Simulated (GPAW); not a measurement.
# PrTe (Fm-3m) in GPAW: notebook

Aim: see how the results for PrTe move with the level of theory and the settings. Levels: PBE+U, r2SCAN+U. Tasks: single point.

All numbers are computed with GPAW 26.7.0; they aren't measurements. Logs are shortened: lines on timing, memory, paths and dates and some standing lists are left out, and cuts for length are marked. The log counts tension as positive stress, the text compression.

**1. Starting point**

It takes space group Fm-3m (No. 225, cubic). Conventional cell: a = 6.317 Å, b = 6.317 Å, c = 6.317 Å, α = 90.00°, β = 90.00°, γ = 90.00°. Pr (site symmetry m-3m) has 6 Te at 3.16 Å as nearest neighbours. Te (site symmetry m-3m) has 6 Pr at 3.16 Å as nearest neighbours.

The cell comes from a database or a generator and needn't be the stable form of this composition.

**2. Single point, PBE+U, collinear spin, zero start**

Input file run.py:

```python
from ase.dft.bandgap import bandgap
from ase.io import read, write
from ase.units import GPa
from gpaw import GPAW, PW

atoms = read('POSCAR')
atoms.set_initial_magnetic_moments([0.0, 0.0])

calc = GPAW(mode=PW(800),
            xc='PBE',
            kpts={'size': (5, 5, 5), 'gamma': True},
            occupations={'name': 'methfessel-paxton', 'order': 0, 'width': 0.05},
            setups={'Pr': ':f,7.0'},
            spinpol=True,
            nbands=22,
            convergence={'density': 1e-05, 'energy': 1e-05},
            maxiter=150,
            txt='gpaw.txt')
atoms.calc = calc
energy = atoms.get_potential_energy()
forces = atoms.get_forces()
stress = atoms.get_stress()
calc.write('gs.gpw')
write('result.traj', atoms)
print(f'Energy: {energy:.6f} eV')
print('Forces (eV/A):')
print(forces.round(4))
print('Stress (GPa):', (stress / GPa).round(3))
print('Moments:', calc.get_magnetic_moments().round(3))
print('Fermi level:', round(calc.get_fermi_level(), 4), 'eV')
print(f'Gap: {bandgap(calc)[0]:.4f} eV, direct: {bandgap(calc, direct=True)[0]:.4f} eV')
```

Input file POSCAR:

```
PrTe
1.0
    0.0000000000      3.1586008300      3.1586008300
    3.1586008300      0.0000000000      3.1586008300
    3.1586008300      3.1586008300      0.0000000000
Pr Te
1 1
Direct
    0.5000000000      0.5000000000      0.5000000000
    0.0000000000      0.0000000000      0.0000000000
```

Potentials or basis: GPAW PAW data sets (gpaw-data 1.2.1), pw.

Started as:

```sh
> OMP_NUM_THREADS=1 python run.py
```

gpaw.txt:

```text
__  _  _
 | _ |_)|_||  |
 |__||  | ||/\| - 26.7.0

Input parameters:
  mode=PW(ecut=800.0),
  convergence={'density': 1e-05, 'energy': 1e-05},
  kpts=MonkhorstPack(size=(5, 5, 5), gamma=True),
  maxiter=150,
  nbands=22,
  occupations=Occupations(name='methfessel-paxton', order=0, width=0.05),
  setups={'Pr': ':f,7.0'},
  spinpol=True,
  xc=XC(name='PBE')

Diagonalizing LCAO Hamiltonian
Converting LCAO to pw mode

                 Pr

       Te

Atoms  # Å, Bohr magnetons
|   | symbol |        x |        y |        z |    initial magnetic moments |
|---|--------|----------|----------|----------|-----------------------------|
| 0 |     Pr | 3.158601 | 3.158601 | 3.158601 | ( 0.0000,  0.0000,  0.0000) |
| 1 |     Te | 0.000000 | 0.000000 | 0.000000 | ( 0.0000,  0.0000,  0.0000) |

Unit cell  # Å
| periodic |        x |        y |        z |  lengths |    angles |
|----------|----------|----------|----------|----------|-----------|
|      yes | 0.000000 | 3.158601 | 3.158601 | 4.466936 | 60.000000 |
|      yes | 3.158601 | 0.000000 | 3.158601 | 4.466936 | 60.000000 |
|      yes | 3.158601 | 3.158601 | 0.000000 | 4.466936 | 60.000000 |

Number of symmetries: 48
Symmetry operations  # r_c * U_cc + t_c -> r_c
|    | kind |            matrix            |
|----|------|------------------------------|
|  0 |  σ   |  1, 0, 0,  1, 0,-1,  1,-1, 0 |
|  1 |  C2  |  1, 0, 0,  1,-1, 0,  1, 0,-1 |
|  2 |  E   |  1, 0, 0,  0, 1, 0,  0, 0, 1 |
|  3 |  σ   |  1, 0, 0,  0, 0, 1,  0, 1, 0 |
|  4 |  C4  |  1, 0,-1,  1, 0, 0,  1,-1, 0 |
|  5 |  S6  |  1, 0,-1,  1,-1, 0,  1, 0, 0 |
|  6 |  σ   |  1, 0,-1,  0, 1,-1,  0, 0,-1 |
|  7 |  C3  |  1, 0,-1,  0, 0,-1,  0, 1,-1 |
|  8 |  S6  |  1,-1, 0,  1, 0, 0,  1, 0,-1 |
|  9 |  C4  |  1,-1, 0,  1, 0,-1,  1, 0, 0 |
| 10 |  C3  |  1,-1, 0,  0,-1, 1,  0,-1, 0 |
| 11 |  σ   |  1,-1, 0,  0,-1, 0,  0,-1, 1 |
| 12 |  σ   |  0, 1, 0,  1, 0, 0,  0, 0, 1 |
| 13 |  C4  |  0, 1, 0,  0, 1,-1, -1, 1, 0 |
| 14 |  C3  |  0, 1, 0,  0, 0, 1,  1, 0, 0 |
| 15 |  S6  |  0, 1, 0, -1, 1, 0,  0, 1,-1 |
| 16 |  C2  |  0, 1,-1,  1, 0,-1,  0, 0,-1 |
| 17 |  σ   |  0, 1,-1,  0, 1, 0, -1, 1, 0 |
| 18 |  S4  |  0, 1,-1,  0, 0,-1,  1, 0,-1 |
| 19 |  C4  |  0, 1,-1, -1, 1, 0,  0, 1, 0 |
| 20 |  C3  |  0, 0, 1,  1, 0, 0,  0, 1, 0 |
| 21 |  σ   |  0, 0, 1,  0, 1, 0,  1, 0, 0 |
| 22 |  S6  |  0, 0, 1,  0,-1, 1, -1, 0, 1 |
| 23 |  C4  |  0, 0, 1, -1, 0, 1,  0,-1, 1 |
| 24 |  S4  |  0, 0,-1,  1, 0,-1,  0, 1,-1 |
| 25 |  C3  |  0, 0,-1,  0, 1,-1,  1, 0,-1 |
| 26 |  C2  |  0, 0,-1,  0,-1, 0, -1, 0, 0 |
| 27 |  S6  |  0, 0,-1, -1, 0, 0,  0,-1, 0 |
| 28 |  S4  |  0,-1, 1,  1,-1, 0,  0,-1, 0 |
| 29 |  C4  |  0,-1, 1,  0, 0, 1, -1, 0, 1 |
| 30 |  C2  |  0,-1, 1,  0,-1, 0,  1,-1, 0 |
| 31 |  σ   |  0,-1, 1, -1, 0, 1,  0, 0, 1 |
| 32 |  C3  |  0,-1, 0,  1,-1, 0,  0,-1, 1 |
| 33 |  S6  |  0,-1, 0,  0, 0,-1, -1, 0, 0 |
| 34 |  S4  |  0,-1, 0,  0,-1, 1,  1,-1, 0 |
| 35 |  C2  |  0,-1, 0, -1, 0, 0,  0, 0,-1 |
| 36 |  C2  | -1, 1, 0,  0, 1, 0,  0, 1,-1 |
| 37 |  S6  | -1, 1, 0,  0, 1,-1,  0, 1, 0 |
| 38 |  S4  | -1, 1, 0, -1, 0, 1, -1, 0, 0 |
| 39 |  C3  | -1, 1, 0, -1, 0, 0, -1, 0, 1 |
[... 114 lines left out ...]

density mixing:
  MSR1-Mixer
  Pratt-step length: 0.05
  Maximum mixing coefficient: 0.75
  Old densities: 10
  SVD Regularization: 0.005
  Good broyden scale: 1.0
  Trust region scale: 1.0
  Backstep threshold: 4.0
  History deletion threshold: 6.0
  Fourier metric: weight=20.0, sigma=0.015

occupation numbers:
  Methfessel-Paxton:
    width: 0.0500  # eV
    order: 0

poisson solver:
  ecut: 6400.0  # eV

xc functional:
  name: PBE with 2 nearest neighbor stencil

convergence criteria:
- Maximum integral of absolute [dens]ity change: 1e-05 electrons / valence electron
- Maximum [total energy] change in last 3 cyles: 1e-05 eV / valence electron
- Maximum integral of absolute [eigenst]ate change: 4e-08 eV^2 / valence electron
maximum number of iterations: 150

SCF iterations
|iter     | |      energy | eigst |  dens |  magmom |
|---------|-|-------------|-------|-------|---------|
|iter:   1| |  -16.947584 | +0.18 |       |  +0.0000|
|iter:   2| |  -12.482359 | -1.39 | -0.61 |  +0.0000|
|iter:   3| |  -63.226644 | +1.13 | -0.66 |  -0.0000|
|iter:   4| |   -4.461176 | +0.05 | -0.09 |  -0.0000|
|iter:   5| |   -5.115624 | -1.08 | -1.21 |  -0.0000|
|iter:   6| |   -5.119049 | -1.05 | -1.03 |  -0.0000|
|iter:   7| |   -5.226989 | -1.55 | -1.14 |  -0.0000|
|iter:   8| |   -5.234269 | -2.70 | -1.89 |  -0.0000|
|iter:   9| |   -5.237157 | -3.45 | -1.82 |  -0.0000|
|iter:  10| |   -5.233534 | -3.12 | -1.99 |  -0.0000|
|iter:  11| |   -5.233652 | -4.27 | -2.86 |  -0.0003|
|iter:  12| |   -5.234085 | -5.86 | -3.06 |  -0.0038|
|iter:  13| |   -5.233650 | -6.22 | -2.15 |  -0.0001|
|iter:  14| |   -5.233659 | -6.46 | -3.56 |  +0.0002|
|iter:  15| |   -5.233658c| -8.22c| -3.42 |  +0.0001|
|iter:  16| |   -5.233659c| -7.41c| -3.63 |  +0.0000|
|iter:  17| |   -5.233660c| -8.26c| -4.39 |  -0.0000|
|iter:  18| |   -5.233660c| -7.97c| -4.47 |  +0.0000|
|iter:  19| |   -5.233660c| -7.61c| -4.93 |  +0.0000|
|iter:  20| |   -5.233660c| -8.09c| -5.03c|  +0.0000|

Converged in 20 steps
Energy contributions relative to reference atoms: (reference = -436150.230623)

Energy contributions:
  Kinetic:         -57.195946
  Coulomb:          44.981891
  Zero:              3.053203
  External:          0.000000
  Xc:                3.940644
  Entropy:          -0.026903
  Spinorbit:         0.000000
  ----------------------------
  Free energy:      -5.247111
  Extrapolated:     -5.233660

dipole moment: (-26.865601, -26.865601, -26.865601)  # |e|*Ang

Total magnetic moment: (0.000000, 0.000000, 0.000000)

Local magnetic moments
|        x |        y |         z |
|----------|----------|-----------|
| 0.000000 | 0.000000 |  0.000000 |  # Pr   0
| 0.000000 | 0.000000 | -0.000000 |  # Te   1

Fermi level: 9.383
Eigenvalues  # (at kpt = [0.000, 0.000, 0.000])
| band index |      eig [eV] | occ [0-1] |      eig [eV] | occ [0-1] |
|------------|---------------|-----------|---------------|-----------|
|          0 |       -27.713 |     1.000 |       -27.713 |     1.000 |
|          1 |        -9.536 |     1.000 |        -9.536 |     1.000 |
|          2 |        -9.536 |     1.000 |        -9.536 |     1.000 |
|          3 |        -9.536 |     1.000 |        -9.536 |     1.000 |
|          4 |        -3.024 |     1.000 |        -3.024 |     1.000 |
|          5 |         7.127 |     1.000 |         7.127 |     1.000 |
[... 8 lines left out ...]
|         14 |        10.083 |     0.000 |        10.083 |     0.000 |
|         15 |        10.083 |     0.000 |        10.083 |     0.000 |
|        ... |               |           |               |           |
|         21 |        15.555 |     0.000 |        15.555 |     0.000 |

No gap
No difference between direct/indirect transitions

Forces  # eV/Ang
|        x |        y |        z |
|----------|----------|----------|
| -0.00000 |  0.00000 |  0.00000 |  # Pr   0
|  0.00000 | -0.00000 | -0.00000 |  # Te   1

Stress tensor  # eV/Ang^3
|        x |         y |         z |
|----------|-----------|-----------|
| 0.006034 |  0.000000 |  0.000000 |
| 0.000000 |  0.006034 | -0.000000 |
| 0.000000 | -0.000000 |  0.006034 |

# Writing to gs.gpw (mode='')
```

Wall time 77 s (1 thread of Intel Xeon Platinum 8259CL at 2.50GHz (Skylake/Cascade Lake), shared host); peak memory 0.24 GiB.

Results:

```yaml
Free_energy: -5.2471 eV
Pressure: -1.0 GPa
Band_gap_on_the_k_mesh: none (metal or under the smearing width)
Net_moment: 0.00 μB per cell
```

Caveat: one-centre terms of the f shell are cut off; the magnetic or orbital state may not be the lowest; the run has no moments, though such compounds are often magnetic; a magnetic state may lie lower; spin-orbit coupling is left out, which moves the levels of the heavy elements.

**3. Single point, PBE+U, collinear spin, zero start**

Edit run.py of step 2 so:

```diff
@@ -11,4 +11,4 @@
             kpts={'size': (5, 5, 5), 'gamma': True},
-            occupations={'name': 'methfessel-paxton', 'order': 0, 'width': 0.05},
-            setups={'Pr': ':f,7.0'},
+            occupations={'name': 'methfessel-paxton', 'order': 0, 'width': 0.05, 'fixmagmom': True},
+            setups={'Pr': ':f,4.0'},
             spinpol=True,
@@ -29,3 +29,2 @@
 print('Moments:', calc.get_magnetic_moments().round(3))
-print('Fermi level:', round(calc.get_fermi_level(), 4), 'eV')
-print(f'Gap: {bandgap(calc)[0]:.4f} eV, direct: {bandgap(calc, direct=True)[0]:.4f} eV')
+print('Fermi levels:', calc.get_fermi_levels().round(4), 'eV')
```

POSCAR is that of step 2.

Potentials or basis: GPAW PAW data sets (gpaw-data 1.2.1), pw.

Started as:

```sh
> OMP_NUM_THREADS=1 python run.py
```

Run time: 55 s. Hardware: 1 thread of Intel Xeon Platinum 8259CL at 2.50GHz (Skylake/Cascade Lake), shared host; peak memory 0.24 GiB.

The run converged. Its results:

```
Free energy : -7.3752 eV
Pressure    : -0.7 GPa
Net moment  : 0.00 μB per cell
```

Caveat: one-centre terms of the f shell are cut off; the gap line of the log is wrong at fixed moment; the magnetic or orbital state may not be the lowest; the run has no moments, though such compounds are often magnetic; a magnetic state may lie lower; spin-orbit coupling is left out, which moves the levels of the heavy elements; the total moment is fixed, so each spin has its own Fermi level.

**4. Single point, r2SCAN+U, collinear spin, ferromagnetic start**

Input file run.py:

```python
from ase import Atoms
from ase.dft.bandgap import bandgap
from ase.io import write
from ase.units import GPa
from gpaw import GPAW, PW

atoms = Atoms(['Pr', 'Te'],
              cell=[[0.0, 3.15860083, 3.15860083],
                    [3.15860083, 0.0, 3.15860083],
                    [3.15860083, 3.15860083, 0.0]],
              scaled_positions=[[0.5, 0.5, 0.5],
                                [0.0, 0.0, 0.0]],
              pbc=True)
atoms.set_initial_magnetic_moments([2.0, 0.0])

calc = GPAW(mode=PW(800),
            xc='MGGA_X_R2SCAN+MGGA_C_R2SCAN',
            kpts={'size': (5, 5, 5), 'gamma': True},
            occupations={'name': 'methfessel-paxton', 'order': 0, 'width': 0.05},
            setups={'Pr': ':f,4.0'},
            nbands=22,
            convergence={'density': 1e-05, 'energy': 1e-05},
            maxiter=150,
            txt='gpaw.txt')
atoms.calc = calc
energy = atoms.get_potential_energy()
forces = atoms.get_forces()
stress = atoms.get_stress()
calc.write('gs.gpw')
write('result.traj', atoms)
print(f'Energy: {energy:.6f} eV')
print('Forces (eV/A):')
print(forces.round(4))
print('Stress (GPa):', (stress / GPa).round(3))
print('Moments:', calc.get_magnetic_moments().round(3))
print('Fermi level:', round(calc.get_fermi_level(), 4), 'eV')
print(f'Gap: {bandgap(calc)[0]:.4f} eV, direct: {bandgap(calc, direct=True)[0]:.4f} eV')
```

Started as:

```sh
> OMP_NUM_THREADS=1 python run.py
```

It took 4.2 min on 1 thread of Intel Xeon Platinum 8259CL at 2.50GHz (Skylake/Cascade Lake), shared host; peak memory 1.1 GiB.

Results (log left out):

```
Free energy            : -39.6500 eV
Pressure               : 6.8 GPa
Band gap on the k mesh : none (metal or under the smearing width)
Net moment             : 2.89 μB per cell
Site moments           : Pr +2.49; Te -0.04 μB
```

Levels at points of the mesh, in eV from the Fermi level:
Spin up:
| k point | band 8 | band 9 | band 10 | band 11 | band 12 | band 13 | band 14 | band 15 |
| --- | --- | --- | --- | --- | --- | --- | --- | --- |
| (0.00, 0.00, 0.00) | -2.47 | 0.46 | 0.46 | 0.46 | 0.49 | 0.49 | 0.49 | 1.10 |
Spin down:
```tsv
k point	band 5	band 6	band 7	band 8	band 9	band 10	band 11	band 12
(0.00, 0.00, 0.00)	-12.83	-2.14	-2.14	-2.14	0.87	0.87	0.87	1.86
```

Caveat: one-centre terms of the f shell are cut off; the magnetic or orbital state may not be the lowest; the PAW data sets were made with another functional, which shifts forces and pressure a little; spin-orbit coupling is left out, which moves the levels of the heavy elements. The state reached can hang on the start; a lower one may exist.

**5. Single point, PBE+U, collinear spin, random start**

Input file run.py:

```python
from ase.dft.bandgap import bandgap
from ase.io import read, write
from ase.units import Bohr, GPa
from gpaw import GPAW, PW
from gpaw.elf import elf_from_dft_calculation

atoms = read('PrTe.xyz')
atoms.set_initial_magnetic_moments([-1.15, 0.0])

calc = GPAW(mode=PW(800),
            xc='PBE',
            kpts={'size': (5, 5, 5), 'gamma': True},
            occupations={'name': 'methfessel-paxton', 'order': 0, 'width': 0.05},
            setups={'Pr': ':f,7.0'},
            nbands=22,
            convergence={'density': 1e-05, 'energy': 1e-05},
            maxiter=150,
            txt='gpaw.txt')
atoms.calc = calc
energy = atoms.get_potential_energy()
forces = atoms.get_forces()
stress = atoms.get_stress()
calc.write('gs.gpw')
write('result.traj', atoms)
print(f'Energy: {energy:.6f} eV')
print('Forces (eV/A):')
print(forces.round(4))
print('Stress (GPa):', (stress / GPa).round(3))
print('Moments:', calc.get_magnetic_moments().round(3))
print('Fermi level:', round(calc.get_fermi_level(), 4), 'eV')
print(f'Gap: {bandgap(calc)[0]:.4f} eV, direct: {bandgap(calc, direct=True)[0]:.4f} eV')

# fields on the real-space grid
write('density.cube', atoms, data=calc.get_pseudo_density() * Bohr**3)
write('potential.cube', atoms, data=calc.get_electrostatic_potential())
write('spin.cube', atoms, data=(calc.get_pseudo_density(spin=0) - calc.get_pseudo_density(spin=1)) * Bohr**3)
write('elf.cube', atoms, data=elf_from_dft_calculation(calc).data)
```

Input file PrTe.xyz:

```xyz
2
Lattice="0.0000000000 3.1586008300 3.1586008300 3.1586008300 0.0000000000 3.1586008300 3.1586008300 3.1586008300 0.0000000000" Properties=species:S:1:pos:R:3 pbc="T T T"
Pr     3.1586008300      3.1586008300      3.1586008300
Te     0.0000000000      0.0000000000      0.0000000000
```

Started as:

```sh
> OMP_NUM_THREADS=1 python run.py
```

Run time: 90 s. Hardware: 1 thread of Intel Xeon Platinum 8259CL at 2.50GHz (Skylake/Cascade Lake), shared host; peak memory 0.24 GiB.

Results (log left out):

- Free energy: -9.7213 eV
- Pressure: 8.4 GPa
- Band gap on the k mesh: none (metal or under the smearing width)
- Net moment: -2.90 μB per cell
- Site moments: Pr -2.61; Te +0.04 μB

Levels at points of the mesh, in eV from the Fermi level:
Spin up:
```
           k point  band 5  band 6  band 7  band 8  band 9  band 10  band 11  band 12
(0.00, 0.00, 0.00)  -11.90   -1.49   -1.49   -1.49    1.15     1.15     1.15     2.15
```
Spin down:
```csv
k point,band 7,band 8,band 9,band 10,band 11,band 12,band 13,band 14,band 15,band 16
"(0.00, 0.00, 0.00)",-1.99,-1.99,0.53,0.53,0.53,0.84,0.84,0.84,1.62,1.62
```

Caveat: one-centre terms of the f shell are cut off; the magnetic or orbital state may not be the lowest; spin-orbit coupling is left out, which moves the levels of the heavy elements.

(Continued in part 2 of 2.)
